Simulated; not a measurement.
All numbers below come from an electronic-structure code, DFT PBE, scalar-relativistic, plane waves, PAW. All cells share a 420 eV cutoff and Γ-centred k meshes spaced at most about 0.3 Å⁻¹ (about 0.25 or finer for metals, 2π included). No spin polarisation in the final relaxations.

These are static total energies at zero pressure. All come from trial cells, and lower structures may exist.

**Question.** These unrelaxed guesses for In₃GaN₂ are each relaxed within their symmetry. Order them by the energy at which they end, lowest first.
A.

```xyz
6
Lattice="4.6748 0.0000 0.0000 0.0000 4.6748 0.0000 0.0000 0.0000 6.1032" Properties=species:S:1:pos:R:3 pbc="T T T"
In    0.0000    2.3374    3.0516
In    2.3374    0.0000    3.0516
In    2.3374    2.3374    3.0516
Ga    2.3374    2.3374    0.0000
N     2.3374    2.3374    4.6538
N     2.3374    2.3374    1.4493
```

B.

```xyz
6
Lattice="4.0869 0.0000 0.0000 -2.0434 3.5393 0.0000 0.0000 0.0000 7.6387" Properties=species:S:1:pos:R:3 pbc="T T T"
In    0.0000    0.0000    3.8193
In    0.0000    2.3596    0.0000
In    0.0000    2.3596    3.8193
Ga    0.0000    0.0000    0.0000
N     2.0434    1.1798    1.7986
N     2.0434    1.1798    5.8401
```

C.

```xyz
6
Lattice="-3.0194 3.0194 3.3383 3.0194 -3.0194 3.3383 3.0194 3.0194 -3.3383" Properties=species:S:1:pos:R:3 pbc="T T T"
In    0.0000    0.0000    0.0000
In    0.0000    3.0194    0.0000
In    3.0194    0.0000    0.0000
Ga    0.0000    0.0000    3.3383
N     0.0000    3.0194    1.6691
N     3.0194    0.0000    1.6691
```

D.

```xyz
6
Lattice="5.5920 0.0000 0.0000 -2.7960 4.8428 0.0000 0.0000 0.0000 4.7629" Properties=species:S:1:pos:R:3 pbc="T T T"
In   -1.3980    2.4214    0.0000
In    2.7960    0.0000    0.0000
In    1.3980    2.4214    0.0000
Ga    0.0000    0.0000    2.3814
N     0.0000    3.2285    3.2563
N     2.7960    1.6143    1.5066
```

**Answer.** B (ends in P-6m2, 0 meV/atom), D (ends in P6/mmm, 0.32 eV/atom), A (ends in P4/mmm, 0.69 eV/atom), C (ends in I4/mmm, 0.75 eV/atom). Even the lowest end lies +0.34 eV/atom against the elements.

Cells relaxed within their symmetry can be saddle points. Some structure types and database cells were kept out of the candidates from the start, so a known form may be missing.

Run times: 4 of the runs behind this (PBE cell relaxation; inputs of 6 atoms) needed 71 s to 6.4 min of wall time each, on one thread of Arm Neoverse V1. Launch command: `dft run input.yaml --threads 1 --pin off --max-ram 2560MiB --backend cpu --events-out ev --progress --plain --runs-dir out`. The hosts were shared, so the times are rough. The program was a development build.
